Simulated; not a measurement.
# Sb started on an O site next to an O vacancy in α-quartz SiO2, 71 atoms, charge 0

All numbers come from an electronic-structure code (PAW, plane waves, no spin–orbit coupling) at the single k point (¼, ¼, ¼) without its symmetry partners. The atoms were relaxed with PBEsol in a fixed cell; other functionals are single points on those atoms unless said otherwise. The valence top and gap of the host come from its small cell on a dense mesh, with the band extrema sought between the mesh points, lined up by the mean potential, PBEsol gap 5.72 eV, HSE06 gap 7.67 eV.

Relaxed structure:

```
CELL_PARAMETERS angstrom
9.90164 0.00000 0.00000
-4.95082 8.57507 0.00000
0.00000 0.00000 10.88588
ATOMIC_POSITIONS crystal
Si 0.23453 0.98715 0.15952
Si 0.23145 0.99423 0.67504
Si 0.25177 0.50096 0.17144
Si 0.21398 0.46851 0.65799
Si 0.72840 0.00421 0.16137
Si 0.74362 0.00581 0.67192
Si 0.73234 0.49261 0.15877
Si 0.73793 0.50840 0.66407
Si 0.99385 0.23552 0.33569
Si 0.00062 0.23531 0.84486
Si 0.99446 0.73101 0.32659
Si 0.99198 0.72514 0.84388
Si 0.50150 0.21883 0.31973
Si 0.50896 0.24137 0.82769
Si 0.50593 0.75457 0.33566
Si 0.49342 0.71995 0.81710
Si 0.27182 0.26141 0.00113
Si 0.21998 0.26826 0.53678
Si 0.26236 0.75227 0.99681
Si 0.25062 0.75209 0.49723
Si 0.77074 0.27241 0.99845
Si 0.75794 0.26189 0.49978
Si 0.74662 0.75168 0.00016
Si 0.78475 0.78955 0.50175
O 0.20972 0.12497 0.10408
O 0.18829 0.12234 0.62608
O 0.22127 0.63151 0.10976
O 0.19471 0.60402 0.58831
O 0.69669 0.13534 0.10121
O 0.71400 0.13872 0.61194
O 0.68597 0.61774 0.10644
O 0.73181 0.65920 0.61067
O 0.35986 0.05244 0.27152
O 0.38341 0.07823 0.76415
O 0.38677 0.58470 0.27592
O 0.36976 0.56026 0.74657
O 0.86594 0.08114 0.26362
O 0.86278 0.07399 0.78736
O 0.85020 0.56883 0.27483
O 0.86752 0.56959 0.77179
O 0.43148 0.28780 0.93904
O 0.41977 0.79906 0.44057
O 0.41133 0.77438 0.91960
O 0.91914 0.30475 0.43184
O 0.93541 0.28831 0.95987
O 0.93638 0.80550 0.43273
O 0.91132 0.77966 0.94719
O 0.10089 0.19093 0.41909
O 0.14136 0.21086 0.89383
O 0.12455 0.69779 0.38633
O 0.11410 0.68301 0.90582
O 0.62340 0.18287 0.39475
O 0.65150 0.22315 0.88275
O 0.65397 0.75317 0.39714
O 0.62116 0.69151 0.88836
O 0.09369 0.36931 0.23549
O 0.06009 0.37436 0.74469
O 0.06842 0.85194 0.21261
O 0.07964 0.86837 0.74912
O 0.57988 0.32963 0.19812
O 0.57331 0.38032 0.72568
O 0.56551 0.88079 0.22585
O 0.57924 0.85992 0.71716
O 0.30762 0.42310 0.06656
O 0.29752 0.91939 0.05142
O 0.26788 0.90485 0.56631
O 0.81247 0.44236 0.05130
O 0.78450 0.42537 0.55616
O 0.77287 0.91407 0.05831
O 0.82406 0.95141 0.56772
Sb 0.48139 0.41168 0.44879
```

Chemical potentials μ are those of reference phases of the elements at zero temperature by the same functional (the usual solids, diamond for C, grey Sn, and the molecules H2, N2, O2, F2, Cl2, Br2 and S8).

```tsv
functional	E(defect) − E(host) − Σ nμ + q·E_VBM (eV)	monopole (eV)	alignment (eV)	formation energy at E_F = VBM (eV)	moment (μB)	wall time, shared host
PBEsol	12.95	0.00	0.00	12.95	1.0	33 s on NVIDIA H100 (relaxation)
HSE06	13.49	0.00	0.00	13.49	1.0	64 s on NVIDIA H100
```

HSE06 one-electron levels near the gap (the ten most localised at most), from the host's valence top:

```tsv
level (eV)	spin	filling	atoms sharing it	element of the atom with most weight
-0.17	down	1.00	26.7	spread
-0.17	up	1.00	27.3	spread
0.20	up	1.00	17.6	Si
0.26	down	1.00	15.7	Si
2.10	up	1.00	7.1	Sb
2.24	down	1.00	7.1	Sb
2.74	up	1.00	4.3	Sb
2.95	down	1.00	4.1	Sb
3.53	up	1.00	2.7	Sb
5.58	down	0.00	3.2	Sb
```

All elements are taken at their own reference at once; growth conditions shift these energies, within the limits that competing phases set.

One k point and a cell of this size can leave errors of several tenths of an eV in such numbers.

The relaxed coordinates show antimony bridging two silicon atoms, while the neighbouring vacancy has closed into a Si–Si bond. This leaves the defect's unpaired electron on antimony rather than on a silicon dangling bond. With two Si–Sb bonds and a lone pair of largely 5s character, a neutral group 15 atom on the oxygen site has one electron left for a 5p orbital, probably the one normal to the Si–Sb–Si plane. The moment of 1.0 μB fits this picture, as do the filled spin-up level at 3.53 eV and the empty spin-down level at 5.58 eV, both weighted mostly on Sb and probably exchange-split partners. The deeper filled pairs in the gap suggest Sb–Si and Si–Si bonding states, raised above the oxygen-derived valence band by the lower electronegativity of the atoms involved. The large formation energy reflects the loss of strong Si–O bonds, which the new bonds only partly repay. The empty gap level suggests a possible electron trap, but establishing its charge-transition level would require the relaxed negative state.
